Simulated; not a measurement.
Level: r2SCAN, no spin polarisation; 500 eV; 3×3×3 (shifted by 0, 0.5, 0 steps) mesh; fermi-dirac occupations (width 0.1 eV); the program, fixed geometry.

Computed maps in the lattice plane spanned by b (left to right, 6.49 Å, 20 points from zero) and c (bottom to top, 6.52 Å, 20 points from zero), 88° apart, at height 0.010 along a. The fields are smooth PAW ones with compensation charges, not the true ones near nuclei.

Valence density. Digits on a logarithmic scale: 0 up to 0.03 e/Å³, each further digit a factor of 1.6, 9 from 1.3 e/Å³ up:
```
99754344566777667999
97543223456788766799
65432222356788766566
44332222346778765444
33333323456677654333
34444434566666543222
44555455789875443233
45555557999986544444
55555568999997555555
65555568999997656776
65544457999997667887
65443446899976567998
65433445677655567898
65333456666544456777
55434578876533345666
65445689986532345677
97555799997543346899
99655799997543457999
99755678887655568999
99754556666666668999
```

ELF. Ten even steps from '0' (0.04) to '9' (0.75):
```
76322344578766653577
54221011477655664355
32210000266555676333
21110000256655676322
11222101245666664100
23554322333455531000
35665433454433210002
56665533577643212234
77765434689763345556
77765434689863455445
57643223677753454334
45421123455543554323
44210134443333454333
44201344555432344444
54224443345520135555
44345431134520024444
43346420024420023455
65346431024531134677
86336543335764334689
86434654458876544689
```

**Question.** The cell is SbTeAu. Which atoms lie within 0.2 Å of this plane, and where (fractions of b and c)?

**Answer.** Au at (0.95, 0.03), Au at (0.49, 0.52). The whole cell:
```
Au Sb Te
1.0
     6.57203    0.14542   -0.10389
     0.14542    6.49170    0.13922
    -0.10389    0.13922    6.51487
Au Sb Te
4 4 4
Direct
  0.01048 0.94528 0.02515
  0.48442 0.02335 0.45610
  0.50074 0.55510 0.00676
  0.03434 0.49218 0.51704
  0.68072 0.67131 0.60130
  0.93764 0.37955 0.14020
  0.11708 0.88074 0.39708
  0.34444 0.12180 0.84628
  0.38091 0.37633 0.33842
  0.13028 0.62207 0.85988
  0.81760 0.16187 0.57988
  0.66180 0.83994 0.11707
```

Origin: a cell with some sites substituted, so it need not be a known compound. Caveats: the k mesh is coarse if the cell is a metal; atoms or cell far from equilibrium.

The run behind this (12 atoms in its input) took 2.4 min of wall time on 2 threads (processor not recorded). The program was a development build.
